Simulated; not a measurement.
Level of theory: DFT PBE, scalar-relativistic, plane waves, PAW. Settings: cutoff 420 eV, Γ-centred meshes spaced at most about 0.3 Å⁻¹ (2π included), Gaussian smearing. No spin polarisation.

Temperature and zero-point effects are left out.

Compare these two cells of GaBiSe3, each relaxed at this level.

A.

```yaml
crystal:
  lattice:
    - [2.03525, 1.17505, 10.39895]
    - [-2.03525, 1.17505, 10.39895]
    - [0.00000, -2.35010, 10.39895]
  atoms:
    - { symbol: Ga, position: [0.46795, 0.46795, 0.46795] }
    - { symbol: Bi, position: [0.27081, 0.27081, 0.27081] }
    - { symbol: Se, position: [0.54377, 0.54377, 0.54377] }
    - { symbol: Se, position: [0.76819, 0.76819, 0.76819] }
    - { symbol: Se, position: [0.98998, 0.98998, 0.98998] }
```

B.

```yaml
crystal:
  lattice:
    - [8.93151, -2.04620, 0.00000]
    - [8.93151, 2.04620, 0.00000]
    - [-1.54226, 0.00000, 7.93783]
  atoms:
    - { symbol: Ga, position: [0.09554, 0.09554, 0.81141] }
    - { symbol: Ga, position: [0.90446, 0.90446, 0.18859] }
    - { symbol: Bi, position: [0.34444, 0.34444, 0.69110] }
    - { symbol: Bi, position: [0.65556, 0.65556, 0.30890] }
    - { symbol: Se, position: [0.18489, 0.18489, 0.08009] }
    - { symbol: Se, position: [0.51865, 0.51865, 0.74781] }
    - { symbol: Se, position: [0.17884, 0.17884, 0.59360] }
    - { symbol: Se, position: [0.81511, 0.81511, 0.91992] }
    - { symbol: Se, position: [0.48135, 0.48135, 0.25219] }
    - { symbol: Se, position: [0.82116, 0.82116, 0.40640] }
```

Problem. Which is lower in energy, and by how much?

Solution. A is lower, by 13 meV/atom. A has space group R3m (No. 160), 29.8 Å³/atom and a gap of 0.32 eV on its mesh; B has space group C2/m (No. 12), 29.0 Å³/atom and a gap of 0.40 eV. In A, Ga is surrounded by 1 Se at 2.37 Å and 3 Se at 2.57 Å; Bi has 6 Se at 2.86–3.01 Å; Se on its first site has 1 Ga at 2.37 Å and 3 Bi at 3.01 Å; 2 more sites not described. In B, Ga has 4 Se at 2.44–2.51 Å; around Bi lie 6 Se at 2.87–3.06 Å; around Se on its first site lie 1 Ga at 2.44 Å and 2 Bi at 2.87 Å; 2 more sites not described. Both come from invented guesses. The lowest form computed isn't among them: it has space group Pm (No. 6), 33.3 Å³/atom and lies 19 meV/atom below the best shown.

No dispersion correction is applied, so the spacing and binding between layers, chains or molecules are poorly described (R3m), and this can change margins and order among such cells. Spin–orbit coupling, which can matter for Bi, is left out. Kohn–Sham gaps at this level usually fall short of measured ones. The missing spin–orbit coupling can work the other way here. Cells relaxed within their symmetry can be saddle points. Some structure types and database cells were kept out of the candidates from the start, so a known form may be missing.
